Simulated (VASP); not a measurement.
Write the native input for VASP 6.6.1 that does the following.

- Task: single point
- Functional: PBEsol
- Potentials or basis: VASP PAW PBE potentials, release 64 (C, Si, H)
- Cutoff: 450 eV
- k mesh: 8 × 8 × 1
- Occupations: gaussian, width 0.05 eV
- Spin: no spin polarisation
- Further INCAR settings: ALGO = Normal; EDIFF = 1e-06

The structure of Si2HC2 lies in POSCAR:

```
Si2HC2
1.0
    3.0800000000      0.0000000000      0.0000000000
   -1.5400000000      2.6673580000      0.0000000000
    0.0000000000      0.0000000000     23.7900000000
C Si H
4 4 2
Direct
    1.0000000000      1.0000000000      0.3207920000
    0.3333330000      0.6666670000      0.4250820000
    0.6666670000      0.3333330000      0.5313270000
    0.3333330000      0.6666670000      0.6370710000
    0.3333330000      0.6666670000      0.3457160000
    0.6666670000      0.3333330000      0.4517000000
    0.3333330000      0.6666670000      0.5576380000
    0.0000000000      0.0000000000      0.6629990000
    0.0000000000      0.0000000000      0.7321948256
    0.0000000000      0.0000000000      0.2741110000
```

These files were run (other wordings do the same):

INCAR

```
ALGO = Normal
EDIFF = 1E-6
ENCUT = 450
GGA = PS
ISIF = 2
ISMEAR = 0
LASPH = True
LCHARG = False
LREAL = False
LWAVE = False
NELM = 100
PREC = Accurate
SIGMA = 0.05
```

KPOINTS

```
k-points
0
Gamma
  8 8 1
```

Potentials or basis: VASP PAW PBE potentials, release 64 (C, Si, H).

Command:

```sh
$ cat potpaw_PBE.64/C/POTCAR potpaw_PBE.64/Si/POTCAR potpaw_PBE.64/H/POTCAR > POTCAR
$ mpirun -np 1 vasp_std > vasp.out
```

Results of the run:

```
Largest force          : 1.662 eV/Å
Band gap on the k mesh : 2.42 eV, indirect (least direct gap 3.67 eV)
```

Caveat: the PAW data sets were made with another functional, which shifts forces and pressure a little.

Wall time 35 s on 1 thread of Intel(R) Xeon(R) 6975P-C (Granite Rapids), with other jobs on the host, peak memory 0.3 GiB.
